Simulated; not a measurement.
# LaP: a single-point run

Aim: a sound single-point run of LaP. The structure is shown as the input types it.

Method: density functional or hybrid calculation with the settings of its input, plane waves (as first typed).

3 further runs of the same task are left out: 1 for a known fault of the program, 2 that didn't finish.

## 1. The system as given

The structure is cubic, space group Fm-3m (No. 225). Conventional cell: a = 6.075 Å, b = 6.075 Å, c = 6.075 Å, α = 90.00°, β = 90.00°, γ = 90.00°. Around La (site symmetry m-3m) lie 6 P at 3.04 Å. Around P (site symmetry m-3m) lie 6 La at 3.04 Å.

Coordinates:

```cif
data_structure
_symmetry_space_group_name_H-M 'Fm-3m'
_symmetry_Int_Tables_number 225
_cell_length_a 6.0749
_cell_length_b 6.0749
_cell_length_c 6.0749
_cell_angle_alpha 90.000
_cell_angle_beta 90.000
_cell_angle_gamma 90.000
_cell_volume 224.19
loop_
_atom_site_label
_atom_site_type_symbol
_atom_site_symmetry_multiplicity
_atom_site_Wyckoff_symbol
_atom_site_fract_x
_atom_site_fract_y
_atom_site_fract_z
_atom_site_occupancy
La1 La 4 a 0.00000 0.00000 0.00000 1
P1 P 4 b 0.50000 0.00000 0.00000 1
```

## 2. The run

File input.yaml:

```yaml
crystal:
  lattice:
    - [0.0, 3.0374441133, 3.0374441133]
    - [3.0374441133, 0.0, 3.0374441133]
    - [3.0374441133, 3.0374441133, 0.0]
  atoms:
    - { symbol: La, position: [0.0, 0.0, 0.0] }
    - { symbol: P, position: [0.5, 0.5, 0.5] }
kpoints:
  mp_grid: { grid: [6, 6, 6] }
hamiltonian:
  xc: r2scan
scf:
  occupations: { method: fermi_dirac, width: 0.02 }
  n_extra_bands: 4
  max_iter: 74
output:
  forces: true
  stress: true
  eigenvalues: true
basis:
  ecutwfc: 160
```

On the command line:

```sh
$ dft run input.yaml --threads 4 --pin off --max-ram 3686MiB --backend cpu --events-out ev --progress --plain --runs-dir out
```

**Question.** How will this run end, and is anything wrong with its input?

This run ends as converged, with warnings (cutoff below recommended). Its log warns: «basis.ecutwfc = 160 eV is below the records' recommended 500 eV ...»

In the input, basis.ecutwfc is 160. The basis cutoff is far too low: the plane waves can't represent the orbitals near the cores. The potentials' recommended cutoff is 500 eV.

Run again and compare: delete basis.ecutwfc (the default then holds).

Of two timed runs behind this (inputs of 2 atoms), the shorter needed 3.5 s of wall time and the longer 7.8 s, on 4 threads (processor not recorded). For example: r2SCAN single point, 7.8 s. The program was a development build.
